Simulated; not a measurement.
## Forms of Mg₃BeTe₄: one energy to predict

Level of theory: DFT PBE, scalar-relativistic, plane waves, PAW. Settings: cutoff 420 eV, Γ-centred meshes spaced at most about 0.3 Å⁻¹ (2π included), Gaussian smearing. No spin polarisation.

All energies are static (0 K, no zero-point motion). Rows are sorted by volume; energies count from the lowest form computed. Coordination counts Te atoms around Be and Mg (those within 1.25 times the shortest such distance or 1.15 times the sum of covalent radii; a plus sign parts nearer from farther groups; a slash parts the counts of unlike sites).

```tsv
row	form	source	atoms	coordination	V (Å³/atom)	gap on mesh (eV)	ΔE (meV/atom)
1	P3m1	invented	8	Mg 3+3/6, Be 1+3	26.4	0.56	102
2	I-42m	invented	8	Mg 4, Be 4	31.2	2.41	4
3	Pmn2_1	invented	16	Mg 4, Be 4	31.2	2.44	0
4	P-43m	invented	8	Mg 4, Be 4	31.2	2.35	?
5	P-4m2	invented	8	Mg 4, Be 4	31.3	2.29	25
6	P-43m	invented	8	Mg 4, Be 4	36.3	2.29	64
```

The cell of row 4:

```
CELL_PARAMETERS angstrom
6.29554 0.00000 0.00000
0.00000 6.29554 0.00000
0.00000 0.00000 6.29554
ATOMIC_POSITIONS crystal
Mg 0.50000 0.00000 0.50000
Mg 0.00000 0.50000 0.50000
Mg 0.50000 0.50000 0.00000
Be 0.00000 0.00000 0.00000
Te 0.22964 0.77036 0.77036
Te 0.77036 0.77036 0.22964
Te 0.77036 0.22964 0.77036
Te 0.22964 0.22964 0.22964
```

Task: Estimate the missing energy, and say where the row ranks.

Result: 15 meV/atom, which puts it above row 2 and below row 5. Counting Te atoms around Be and Mg, row 4 and the lowest form (row 3) both have Mg 4, Be 4.

An observed structure of this formula, if there is one, may be missing.

These runs have no spin–orbit coupling, which can matter for Te. Kohn–Sham gaps at this level usually fall short of measured ones. The missing spin–orbit coupling can work the other way here. Cells relaxed within their symmetry can be saddle points. Some candidate types were left out of the draw beforehand, so a known form may be missing.
